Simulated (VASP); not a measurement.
# Li: molecular dynamics with a monitored distance, by stops when the distance exceeds

Li, Im-3m (no. 229), 16 atoms in the cell. PBE, molecular dynamics; PAW potentials Li (PBE set).

| Stops when the distance exceeds (Å) | Largest distance met (Å) | Steps run | Mean temperature (K) | Time (s) |
|---|---|---|---|---|
| 3.221 | 3.079 | 80 | 795 | 104 |
| 4.863 | 3.079 | 80 | 795 | 106 |

Limits: 80 fs of 16 atoms are too short for converged averages; the distance is that to the nearest periodic copy, which so small a cell caps.

## Input of the first row

INCAR:
```
SYSTEM = Li
GGA = PE
PREC = Normal
ENCUT = 200
EDIFF = 1E-5
NELMIN = 4
NELM = 60
ALGO = Fast
LREAL = Auto
LASPH = .True.
ISMEAR = -1
SIGMA = 0.05
ISYM = 0
LWAVE = .False.
LCHARG = .False.
IBRION = 0
NSW = 80
POTIM = 1.0
TEBEG = 1000
TEEND = 1000
ISIF = 2
MDALGO = 1
ANDERSEN_PROB = 0.05
RANDOM_SEED = 442981 0 0
VALUE_MAX = 3.221
VALUE_MIN = 1.52
KPAR = 2
```

KPOINTS:
```
k-points
0
Monkhorst-Pack
  2 2 2
```

ICONST:
```
R 1 15 7
```

POSCAR:
```
Li
1.0
    7.0186000000      0.0000000000      0.0000000000
    0.0000000000      7.0186000000      0.0000000000
    0.0000000000      0.0000000000      7.0186000000
Li
16
Direct
    0.0000000000      0.0000000000      0.0000000000
    0.0000000000      0.0000000000      0.5000000000
    0.0000000000      0.5000000000      0.0000000000
    0.0000000000      0.5000000000      0.5000000000
    0.5000000000      0.0000000000      0.0000000000
    0.5000000000      0.0000000000      0.5000000000
    0.5000000000      0.5000000000      0.0000000000
    0.5000000000      0.5000000000      0.5000000000
    0.2500000000      0.2500000000      0.2500000000
    0.2500000000      0.2500000000      0.7500000000
    0.2500000000      0.7500000000      0.2500000000
    0.2500000000      0.7500000000      0.7500000000
    0.7500000000      0.2500000000      0.2500000000
    0.7500000000      0.2500000000      0.7500000000
    0.7500000000      0.7500000000      0.2500000000
    0.7500000000      0.7500000000      0.7500000000
```

Commands:
```
cat potpaw_PBE.64/Li/POTCAR > POTCAR
mpirun -np 2 vasp_std > vasp.out
```

Changes of the last row against the first:
```
- VALUE_MAX = 3.221
+ VALUE_MAX = 4.863
```

VASP 6.6.1 took 104 s on 2 cores (Intel Xeon Platinum 8488C (Sapphire Rapids)), a shared host.
